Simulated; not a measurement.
## Calculated ¹⁷O NMR of the central transition for LiTaO₃ at a changed volume

Cell: an entry of the Crystallography Open Database (COD), relaxed with PBE at fixed cell and then changed (volume scaled by 0.94, ions relaxed).

```cif
data_LiTaO3
_symmetry_space_group_name_H-M 'R3c:H'
_symmetry_Int_Tables_number 161
_cell_length_a 5.0481
_cell_length_b 5.0481
_cell_length_c 13.4993
_cell_angle_alpha 90.000
_cell_angle_beta 90.000
_cell_angle_gamma 120.000
loop_
_atom_site_label
_atom_site_type_symbol
_atom_site_symmetry_multiplicity
_atom_site_Wyckoff_symbol
_atom_site_fract_x
_atom_site_fract_y
_atom_site_fract_z
Li Li 6 a 0.0000 0.0000 0.7102
Ta Ta 6 a 0.0000 0.0000 0.9948
O O 18 b 0.6805 0.7019 0.5931
```

One atom of each set is listed; the run and its k-mesh use a cell of 10 atoms with edges of 5.36, 5.36, 5.36 Å.

Method: Kohn–Sham DFT, PBE, plane waves and PAW, scalar-relativistic, 420 eV cutoff, Γ-centred 7×7×7 k-points, Fermi–Dirac smearing 0.02 eV.

¹⁷O has I = 5/2 and Q = -25.58 mb (Pyykkö 2018); at 9.4 T its Larmor frequency is ν₀ = 54.3 MHz. Only the quadrupole interaction is simulated: positions count from each site's isotropic chemical shift, and J coupling is left out, as are shift anisotropy and dipolar coupling, which fast spinning averages.

Problem. Give C_Q, η, the quadrupolar product P_Q = |C_Q|(1 + η²/3)^½, the second-order isotropic shift and the breadth of the pattern (fast magic-angle spinning) for each O site.

Solution. 

| site | first shell | C_Q (MHz) | η | P_Q (MHz) | δ_QIS (ppm) | breadth (kHz) |
| --- | --- | --- | --- | --- | --- | --- |
| O | 2 Ta at 1.91–2.05 Å, 2 Li at 1.95–2.22 Å; also 1 Li at 3.29 Å | -1.19 | 0.79 | 1.31 | -3.48 | 0.429 |

δ_QIS = −(ν_Q²/30ν₀²)[I(I+1) − 3/4](1 + η²/3) × 10⁶ ppm with ν_Q = 3|C_Q|/[2I(2I−1)]; it falls as 1/B₀² in ppm, and the breadth as 1/B₀ in kHz.

Without spin–orbit coupling the gradients at and beside Ta can be off by some per cent, at some sites by more. At this changed cell the PBE pressure is 13 GPa.

Run time: the run behind this (10 atoms in its input) took 9 s of wall time on 4 threads of Intel Xeon 6975P-C (Granite Rapids), with a peak memory of 0.59 GiB. Command: `dft run input.yaml --threads 4 --pin off --max-ram 8192MiB --backend cpu --events-out ev --progress --plain --runs-dir out`. The host was shared, and the program was a development build.
